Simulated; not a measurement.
Method: DFT PBE, scalar-relativistic, plane waves, PAW. All cells share a 420 eV cutoff and Γ-centred k meshes spaced about 0.3 Å⁻¹ or finer (0.25 for metals, 2π included). Collinear spin where magnetic atoms keep a moment.

All energies are static (0 K, no zero-point motion).

Two forms of CsLiCr2Te2S3 were relaxed alike.

A. (ferromagnetic moments up to 2.1 μB)

```cif
data_structure
_symmetry_space_group_name_H-M 'R32:H'
_symmetry_Int_Tables_number 155
_cell_length_a 6.6386
_cell_length_b 6.6386
_cell_length_c 20.6395
_cell_angle_alpha 90.000
_cell_angle_beta 90.000
_cell_angle_gamma 120.000
_cell_volume 787.73
loop_
_atom_site_label
_atom_site_type_symbol
_atom_site_symmetry_multiplicity
_atom_site_Wyckoff_symbol
_atom_site_fract_x
_atom_site_fract_y
_atom_site_fract_z
_atom_site_occupancy
Cs1 Cs 3 a 0.00000 0.00000 0.00000 1
Li1 Li 3 b 0.66667 0.33333 0.83333 1
Cr1 Cr 6 c 0.00000 0.00000 0.79848 1
Te1 Te 6 c 0.00000 0.00000 0.67990 1
S1 S 9 e 0.30293 0.33333 0.83333 1
```

B. (ferromagnetic moments up to 2.6 μB)

```cif
data_structure
_symmetry_space_group_name_H-M 'P4mm'
_symmetry_Int_Tables_number 99
_cell_length_a 4.7402
_cell_length_b 4.7402
_cell_length_c 10.8052
_cell_angle_alpha 90.000
_cell_angle_beta 90.000
_cell_angle_gamma 90.000
_cell_volume 242.79
loop_
_atom_site_label
_atom_site_type_symbol
_atom_site_symmetry_multiplicity
_atom_site_Wyckoff_symbol
_atom_site_fract_x
_atom_site_fract_y
_atom_site_fract_z
_atom_site_occupancy
Cs1 Cs 1 a 0.00000 0.00000 0.96599 1
Li1 Li 1 a 0.00000 0.00000 0.64175 1
Cr1 Cr 1 b 0.50000 0.50000 0.17620 1
Cr2 Cr 1 b 0.50000 0.50000 0.76206 1
Te1 Te 2 c 0.00000 0.50000 0.29362 1
S1 S 1 b 0.50000 0.50000 0.97179 1
S2 S 2 c 0.00000 0.50000 0.70748 1
```

Task: Which would you expect to be lower, and how large is the difference?

Result: A is lower, by 55 meV/atom. A has space group R32 (No. 155), 29.2 Å³/atom and no gap on its mesh; B has space group P4mm (No. 99), 27.0 Å³/atom and no gap. Counting S or Te atoms around Cr, Cs and Li (for each partner element, those within 1.25 times its shortest distance or 1.15 times the sum of covalent radii, where it is the nearest in units of that sum or under 1.3; a plus sign parts groups by distance over the sum of covalent radii), A has Cs 6+6, Li 3, Cr 4 and B has Cs 12, Li 4, Cr 5. Both come from trial cells of a structure search, whose lowest cell (P1, 30.4 Å³/atom) lies 51 meV/atom below the lower of the two.

Weakly bound directions are ill-defined at this level, which has no dispersion term (P4mm), and this can change margins and order among such cells. Spin–orbit coupling, which can matter for Te, is left out. No Hubbard U is applied to the 3d shell of Cr. Another magnetic order may lie lower. Cells relaxed within their symmetry can be saddle points. Some types were kept out of the candidates beforehand, so the set may lack a known form.

Run times: 3 of the runs behind this (PBE cell relaxation; inputs of 9 atoms) took 3.1 to 18 min of wall time each, on 1 to 16 threads of Intel Xeon Platinum 8488C (Sapphire Rapids). Launch command of the longest: `dft run input.yaml --threads 1 --pin off --max-ram 2816MiB --backend cpu --events-out ev --progress --plain --runs-dir out`. The hosts were shared, so the times are rough. The program was a development build.
